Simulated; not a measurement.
input.yaml

```yaml
crystal:
  lattice:
    - [4.5203796056, 0.0, 0.0]
    - [-2.2601898028, 3.9147635732, 0.0]
    - [0.0, 0.0, 5.0453125041]
  atoms:
    - { symbol: Se, position: [0.2189274296, 1.0, 0.3333333333] }
    - { symbol: Se, position: [1.0, 0.2189274296, 0.6666666667] }
    - { symbol: Se, position: [0.7810725704, 0.7810725704, 0.0] }
hamiltonian:
  xc: pbe
  pseudopotentials:
    kind: paw
    paw:
      Se: "pseudopotentials/Se.paw"
basis:
  ecutwfc: 420
  fft_grid_basis: typed
kpoints:
  mp_grid: { grid: [4, 4, 3], shift: [0, 0, 0] }
magnetization:
  spin_polarized: false
scf:
  occupations: { method: fermi_dirac, width: 0.1 }
```

and its output:

```
Engine: dft, x86_64-unknown-linux-gnu
Pseudopotentials: kind: paw
Pseudopotential: Se, paw, valence charge 16, recommended cutoff 420 eV (normal) 
Functional definition: PBE
  parameter kappa = 0.804
  parameter beta = 0.06672455060314922
  exchange = pbe_x(kappa = kappa, mu = beta*pi^2/3)
  correlation = pbe_c(beta = beta)
Crystal: 3 atoms, lattice volume = 89.283 Å³
Basis set: ecut = 420 eV, 1787 PW (Γ)
Bands: 28, of which v1, the nominal top of the filled ones, is band 24 counted from 1 (23 counted from 0)
Symmetry: 6 space group operations
Space group: P3121 (ITA 152), of the structure as read, at distance tolerance 4.5e-5 Å
k-points: 9 of 48 (time reversal used)
Non-local potential: Se, projectors of the file, l = 0: 2, l = 1: 2, l = 2: 3, l = 3: 1
PAW form: soft (Blöchl's): semilocal exchange-correlation on the pseudo side does not see the compensation charge
PAW one-centre angular grid: Se, 590 points (default); XC on 64 Gauss nodes
Initial density: superposition of atomic densities (neutral atoms: chi_scale 0, normalization atom), corrected by the library's trained network
Initial wavefunctions: pseudopotential atomic-orbital guess
Functional: x = pbe(κ = 0.804, μ = 0.2195149727645171), c = pbe(β = 0.06672455060314922)
SCF iter   1: F=—  HF=-16407.241123 eV  |F-HF|=—  |Δ(HF+E_count)|=         —  Δρ=1.11e-3  dr2=7.10e-4  ethr=1.77e-3  ⟨swp⟩=5.8  Hψ=1040  notcnv=0
SCF iter   2: F=—  HF=-16407.241827 eV  |F-HF|=—  |Δ(HF+E_count)|=   7.03e-4  Δρ=6.89e-4  dr2=2.89e-4  ethr=1.48e-6  ⟨swp⟩=2.0  Hψ=540  notcnv=0
SCF iter   3: F=—  HF=-16407.242181 eV  |F-HF|=—  |Δ(HF+E_count)|=   3.54e-4  Δρ=2.64e-4  dr2=4.87e-5  ethr=6.02e-7  ⟨swp⟩=3.0  Hψ=489  notcnv=0
SCF iter   4: F=—  HF=-16407.242272 eV  |F-HF|=—  |Δ(HF+E_count)|=   9.12e-5  Δρ=6.80e-5  dr2=3.55e-6  ethr=1.01e-7  ⟨swp⟩=2.0  Hψ=335  notcnv=0
SCF iter   5: F=—  HF=-16407.242275 eV  |F-HF|=—  |Δ(HF+E_count)|=   2.95e-6  Δρ=1.50e-5  dr2=3.13e-7  ethr=7.40e-9  ⟨swp⟩=2.0  Hψ=469  notcnv=0
SCF iter   6: F=-16407.242275 eV  HF=-16407.242275 eV  |F-HF|=1.78e-8  |Δ(HF+E_count)|=   1.90e-7  Δρ=3.88e-6  dr2=1.82e-8  ethr=2.08e-10  ⟨swp⟩=3.1  Hψ=705  notcnv=0
SCF 1 converged in 6 iterations: F = -16407.242275 eV  dr2 = 1.82e-8
SCF converged after 6 iterations
Free energy (F): -16407.242275 eV
Harris-Foulkes:  -16407.242275 eV  (|F-HF|=1.78e-8)
Internal energy: -16407.242090 eV  (E = F + TS)
E sigma→0 (E₀):  -16407.242183 eV
Entropy (-TS):   -0.000186 eV (-0.062 meV/atom)
Fermi energy:    6.318450 eV
--- Per-component energies (eV) ---
  E_band       = -1273.800651
  E_kinetic    = 350.207728
  E_local      = -8055.840922  (includes V_loc(G=0)·N_el)
  E_nonlocal   = -1783.249577
  E_hartree    = 3926.806420
  E_xc         = -310.047248
  E_vxc        = -290.923000  (∫ρ·V_xc dr)
  E_paw        = -5736.081839  (= ΣΔE_a)
  E_vpaw       = 652.388959  (= ΣTr[D̂ρ^β])
  E_aug_tail   = -0.001783  (compensation charges beyond the density's cutoff)
  E_ewald      = -4799.034867
  E_smearing   = -0.000186  (= −TS)
  E_closure    = 0.000000  (closes the sum)
  Σ components = -16407.242275   (vs F -16407.242275, Δ=0.00e0)
```

Timing: the run behind this (3 atoms in its input) took 0.57 s of wall time on 4 threads (processor not recorded). The program was a development build.
